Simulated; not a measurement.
An input:

```yaml
crystal:
  lattice:
    - [14.0, 0.0, 0.0]
    - [0.0, 14.4, 0.0]
    - [0.0, 0.0, 14.8]
  atoms:
    - { symbol: Th, position: [0.5, 0.5, 0.5], spin: 4.0 }
  symmetry: { detect: false, time_reversal: true }
hamiltonian:
  xc: blyp
  pseudopotentials:
    kind: paw
    paw:
      Th: "pseudopotentials/Th.paw"
basis:
  ecutwfc: 420
  fft_grid_basis: typed
kpoints:
  mp_grid: { grid: [1, 1, 1], shift: [0, 0, 0] }
magnetization:
  spin_polarized: true
scf:
  occupations: { method: fermi_dirac, width: 0.01 }
```

and its output:

```
Warning: where an SCF of this run starts from atoms to list the orders of its open shells, Th (site 0, from 0) starts with 0.37 μB on its 5f shell and 1.63 μB on its 6d shell, in the place of the 4.00 μB that the deck gives it: its open shells can hold no more by Hund's first rule. To start from spheres of the given moment, type scf.initial_density.shell_occupations: []
Engine: dft, aarch64-unknown-linux-gnu
Pseudopotentials: kind: paw
Pseudopotential: Th, paw, valence charge 12, recommended cutoff 420 eV (normal) 
Functional definition: BLYP
  parameter beta = 0.0042
  parameter a = 0.04918
  parameter b = 0.132
  parameter c = 0.2533
  parameter d = 0.349
  exchange = b88_x(beta = beta)
  correlation = lyp_c(a = a, b = b, c = c, d = d)
Crystal: 1 atoms, lattice volume = 2983.680 Å³
Basis set: ecut = 420 eV, 58327 PW (Γ), exchange–correlation on 192×200×200 points (8 copies of the dense FFT grid, shifted against one another)
Bands: 12, of which v1, the nominal top of the filled ones, is band 6 counted from 1 (5 counted from 0)
Symmetry: 1 space group operations
k-points: 1
Non-local potential: Th, projectors of the file, l = 0: 3, l = 1: 2, l = 2: 2, l = 3: 3
PAW form: soft (Blöchl's): semilocal exchange-correlation on the pseudo side does not see the compensation charge
PAW frozen core: Th, regenerated for the run's functional, and the local potential with it (the file was generated under x = pbe(κ = 0.804, μ = 0.2195149727645171), c = pbe(β = 0.06672455060314922))
PAW one-centre angular grid: Th, 590 points (default); XC on 64 Gauss nodes
Initial density: superposition of atomic densities (neutral atoms: chi_scale 0, normalization atom)
Starting moments: Σ|m| = 4 μB on 1 of 1 site
Initial wavefunctions: pseudopotential atomic-orbital guess
Functional: x = b88, c = lyp
iter 1 solved again at ethr=1.13e-5 eV; its pass at ethr=3.10e-3 eV (dr2=1.36e-3 eV) is discarded
SCF iter   1: F=—  HF=-13260.092661 eV  |F-HF|=—  |Δ(HF+E_count)|=         —  Δρ=2.21e-4 (↑2.21e-4 ↓1.07e-4)  dr2=1.49e-3  dr2_m=6.21e-4  M=2.000 μB ∫|m|=2.000 μB  β_m=0.65  ethr=1.13e-5  ⟨swp⟩=4.5  Hψ=679  notcnv=0
Mixer restart at iter 1: flushing history
automatic band count: the SCF goes on with 16 bands, as 12 were too few: the levels above may hold too much charge
...
SCF iter  40: F=—  HF=-13260.412520 eV  |F-HF|=—  |Δ(HF+E_count)|=   2.84e-5  Δρ=1.75e-5 (↑1.75e-5 ↓3.15e-6)  dr2=7.79e-6  dr2_m=2.53e-6  M=2.000 μB ∫|m|=2.029 μB  ethr=1.44e-8  ⟨swp⟩=1.0  Hψ=135  notcnv=0
Mixer restart at iter 40: flushing history
iteration 40: the SCF's residuals had fallen too slowly under its mixing. It goes on by minimising its free energy, and can end on another state than longer mixing would; under `scf.algorithm: density_mixing` no SCF does so, but by `scf.convergence.dm_fallback`
SCF iter  41: F=—  HF=-13260.412657 eV  |F-HF|=—  |Δ(HF+E_count)|=   1.36e-4  Δρ=1.17e-5 (↑1.17e-5 ↓1.15e-5)  dr2=2.77e-6  dr2_m=2.52e-6  M=2.000 μB ∫|m|=2.031 μB  ethr=1.44e-8  ⟨swp⟩=16.5  Hψ=469  notcnv=0
SCF iter  42: F=—  HF=-13260.414111 eV  |F-HF|=—  |Δ(HF+E_count)|=   1.45e-3  Δρ=2.53e-5 (↑2.53e-5 ↓1.43e-5)  dr2=1.80e-5  dr2_m=6.32e-6  M=2.000 μB ∫|m|=2.055 μB  ethr=1.44e-8  ⟨swp⟩=12.0  Hψ=373  notcnv=0
SCF iter  43: F=—  HF=-13260.414210 eV  |F-HF|=—  |Δ(HF+E_count)|=   9.83e-5  Δρ=9.11e-6 (↑9.11e-6 ↓3.75e-6)  dr2=3.79e-6  dr2_m=5.98e-7  M=2.000 μB ∫|m|=2.059 μB  ethr=1.44e-8  ⟨swp⟩=8.0  Hψ=291  notcnv=0
SCF iter  44: F=—  HF=-13260.414211 eV  |F-HF|=—  |Δ(HF+E_count)|=   1.22e-6  Δρ=5.47e-6 (↑5.47e-6 ↓8.27e-7)  dr2=1.37e-6  dr2_m=1.96e-7  M=2.000 μB ∫|m|=2.059 μB  ethr=1.44e-8  ⟨swp⟩=3.0  Hψ=189  notcnv=0
SCF iter  45: F=—  HF=-13260.414211 eV  |F-HF|=—  |Δ(HF+E_count)|=   2.11e-7  Δρ=6.25e-7 (↑6.25e-7 ↓2.49e-7)  dr2=2.43e-8  dr2_m=2.91e-9  M=2.000 μB ∫|m|=2.058 μB  ethr=8.33e-10  ⟨swp⟩=3.0  Hψ=161  notcnv=0
SCF iter  46: F=-13260.414211 eV  HF=-13260.414211 eV  |F-HF|=7.66e-10  |Δ(HF+E_count)|=   8.07e-8  Δρ=1.86e-7 (↑1.86e-7 ↓9.05e-8)  dr2=8.07e-10  dr2_m=3.93e-10  M=2.000 μB ∫|m|=2.058 μB  ethr=2.02e-10  ⟨swp⟩=1.0  Hψ=116  notcnv=0
SCF iter  47: F=-13260.414211 eV  HF=-13260.414211 eV  |F-HF|=7.51e-10  |Δ(HF+E_count)|=  3.64e-11  Δρ=1.87e-7 (↑1.87e-7 ↓9.08e-8)  dr2=8.01e-10  dr2_m=3.96e-10  M=2.000 μB ∫|m|=2.058 μB  ethr=6.72e-12  ⟨swp⟩=2.0  Hψ=170  notcnv=0
SCF 1 converged in 47 iterations: F = -13260.414211 eV  dr2 = 8.01e-10
iteration 47: the least curvature of the free energy that was read at this close is 0.003 (0.100 in the run's own bands): near zero (its residual is 0.007), and the free energy falls along no way that was tried (none was if the reading's last walks met no value under 0.05)
SCF converged after 47 iterations
Stability not told: the SCF's own minimisation came to no verdict on its close, and a probe of this close did not settle it; the lowest value that the minimisation read is 4.0e-2 (residual 6.6e-3): no lower mode is shown, and none is ruled out
Magnetization: 2.0000 μB (7.0000 up, 5.0000 down)
Absolute magnetization: 2.0633 μB (∫|ρ↑−ρ↓|, with the PAW one-centre terms)
Spin contamination: 0.0224 ħ² per cell (⟨S²⟩ above its minimum at these occupations)
Per-site moments (μB) at R_I (Å): [(1.9999023368196998, 5.775)]
Free energy (F): -13260.414211 eV
Harris-Foulkes:  -13260.414211 eV  (|F-HF|=7.51e-10)
Internal energy: -13260.414211 eV  (E = F + TS)
E sigma→0 (E₀):  -13260.414211 eV
Entropy (-TS):   -0.000000 eV (-0.000 meV/atom)
Fermi energy:    -2.691009 eV
--- Per-component energies (eV) ---
  E_band       = -233.378234
  E_kinetic    = 215.970202
  E_local      = -1543.467414  (includes V_loc(G=0)·N_el)
  E_nonlocal   = 164.897389
  E_hartree    = 570.567664
  E_xc         = -377.012236
  E_vxc        = -161.937429  (∫ρ·V_xc dr)
  E_paw        = -12087.306710  (= ΣΔE_a)
  E_vpaw       = -49.976910  (= ΣTr[D̂ρ^β])
  E_aug_tail   = -0.000001  (compensation charges beyond the density's cutoff)
  E_ewald      = -204.172675
  E_core_change = 0.109569  (= ΣΔE_core)
  E_smearing   = -0.000000  (= −TS)
  E_closure    = 0.000000  (closes the sum)
  Σ components = -13260.414211   (vs F -13260.414211, Δ=0.00e0)
--- Band table (eV) ---
  k-point 0 ↑: bands = ["-44.4191", "-22.2392", "-22.2391", "-22.1820", "-3.9838", "-2.8585", "-2.8585", "-2.5230", "-2.5229", "-2.5007", "-2.4772", "-2.4361", "-2.4361", "-2.3302", "-2.2694", "-2.2693", "-2.2354", "-0.8927", "-0.8771", "-0.8733", "-0.0091", "0.5884", "0.6027", "0.8999"]
  k-point 0 ↓: bands = ["-44.0113", "-21.7447", "-21.7447", "-21.5270", "-3.5703", "-2.2518", "-2.2227", "-2.1329", "-2.1329", "-2.0210", "-2.0043", "-2.0042", "-1.9916", "-1.9431", "-1.9430", "-1.6438", "-1.6435", "-0.7402", "-0.7358", "-0.6227", "0.0237", "0.6414", "0.6598", "0.9312"]
```

The run behind this took 6.4 min of wall time on 2 threads (processor not recorded). The program was a development build.
